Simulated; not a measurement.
## One structure, 5 elements: Ba3V, Ba3Cr, Ba3Fe, Ba3Ge, Ba3Br

Plane-wave DFT with scalar-relativistic PAW potentials, cutoff 420 eV, Γ-centred meshes chosen by cell and gap, Gaussian smearing with energies taken to zero width. Every cell was relaxed (cell and atoms) in a run of its own, within the symmetry of its start. Functional: PBE.

All members share space group Pm-3n and the same sites; only the element on one set of sites changes (V, Cr, Fe, Ge, Br). Members needn't be the stable form of their composition. Energies over the elements, where given, are against the elements' standard states in the same functional (H₂, N₂, O₂ and halogens uncorrected, Hg as a solid). The first member:

Space group Pm-3n (No. 223). a = 7.171 Å, b = 7.171 Å, c = 7.171 Å, α = 90.00°, β = 90.00°, γ = 90.00°
```csv
atom,site,symmetry,x,y,z
Ba,6c,-4m.2,0.0000,0.5000,0.2500
V,2a,m-3.,0.0000,0.0000,0.0000
```

```tsv
compound	V (Å³/atom)	a (Å)	energy over elements (eV/atom)	largest moment (μB)
Ba3V	46.09	7.171	0.671	3.66
Ba3Fe	44.86	7.106	0.688	3.31
Ba3Ge	39.87	6.833	-0.068	no spin
Ba3Br	53.45	7.534	-0.358	no spin
```

Q: Predict the member with Cr.

A: V (Å³/atom) 47.51, a (Å) 7.243, energy over elements (eV/atom) 0.554, largest moment (μB) 4.72. Interpolating linearly in position along the row between V and Fe would give 45.68 Å³/atom (3.8 % too small), with 0.677 eV/atom over the elements. Over the whole series the volume has no steady trend along the row (least for Ge); all are metallic on the mesh; binding against the elements is strongest for Br. Moments appear for V, Cr, Fe, and a moment swells a cell.

Spin-orbit coupling is left out, which matters for the bands of heavy elements. Spin polarisation was left out for Ba3Br (a zero moment there is imposed), and a magnetic state may lie lower. Magnetic cells started from one order each; another order can shift an energy by tens of meV per atom.

Timing: 11 timed runs behind this took 1.4 s to 6.9 min of wall time each (median 18 s), on one thread of various Arm Neoverse and Intel Xeon processors (where recorded). Launch command of the longest: `dft run input.yaml --threads 1 --pin off --max-ram 2560MiB --backend cpu --events-out ev --progress --plain --runs-dir out`. Some hosts were shared, so the times are rough. The program was a development build.
